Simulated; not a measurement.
Level of theory: DFT PBE, scalar-relativistic, plane waves, PAW. Settings: cutoff 420 eV, Γ-centred meshes spaced at most about 0.3 Å⁻¹, and about 0.25 Å⁻¹ or finer for metals (2π included), Gaussian smearing. No spin polarisation.

These are static total energies at zero pressure.

Two forms of Ga3W were relaxed alike.

A.

```
CELL_PARAMETERS angstrom
2.94763 0.00000 0.00000
0.00000 9.00122 0.00000
-1.05667 0.00000 5.06226
ATOMIC_POSITIONS crystal
Ga 0.50000 0.50000 0.00000
Ga 0.50000 0.00000 0.00000
Ga 0.44617 0.75000 0.29111
Ga 0.55383 0.25000 0.70890
Ga 0.00000 0.50000 0.50000
Ga 0.00000 0.00000 0.50000
W 0.19112 0.75000 0.75630
W 0.80888 0.25000 0.24370
```

B.

```
CELL_PARAMETERS angstrom
5.48536 0.00000 0.00000
-2.74268 4.75046 0.00000
0.00000 0.00000 4.85113
ATOMIC_POSITIONS crystal
Ga 0.33681 0.16840 0.75000
Ga 0.83160 0.16840 0.75000
Ga 0.83160 0.66319 0.75000
Ga 0.66319 0.83160 0.25000
Ga 0.16840 0.83160 0.25000
Ga 0.16840 0.33681 0.25000
W 0.66667 0.33333 0.25000
W 0.33333 0.66667 0.75000
```

Task: Which form is favoured at zero pressure, and by what margin per atom?

Result: A is lower, by 119 meV/atom. A has space group P2_1/m (No. 11), 16.8 Å³/atom and no gap on its mesh; B has the Ni3Sn (D0_19) type, space group P6_3/mmc (No. 194), 15.8 Å³/atom and no gap. Counting all near atoms (those within 1.25 times the shortest distance at each site; a slash parts the counts of unlike sites), A has Ga 10/11/12, W 9 and B has Ga 12, W 12. The lower one is the more open, so pressure narrows the difference. Even the lower one lies +0.17 eV/atom against the reference forms of the elements (uncorrected), so neither is stable at this level. In A, Ga on a site of symmetry -1 has 2 W at 2.65 Å, 4 Ga at 2.70–2.73 Å, 2 Ga at 2.95 Å and 2 Ga at 3.23 Å; Ga on a site of symmetry m has 2 W at 2.66–2.71 Å, 8 Ga at 2.73–2.95 Å and 1 W at 2.91 Å; W has 6 Ga at 2.61–2.71 Å, 1 Ga at 2.91 Å and 2 W at 2.95 Å; 1 more site not described. In B, around Ga lie 8 Ga at 2.71–2.91 Å and 4 W at 2.74–2.89 Å; around W lie 12 Ga at 2.74–2.89 Å. Origin: A, invented, then shaken at random and relaxed again; B, invented.

Spin–orbit coupling, which can matter for W, is left out. Cells relaxed within their symmetry can be saddle points.
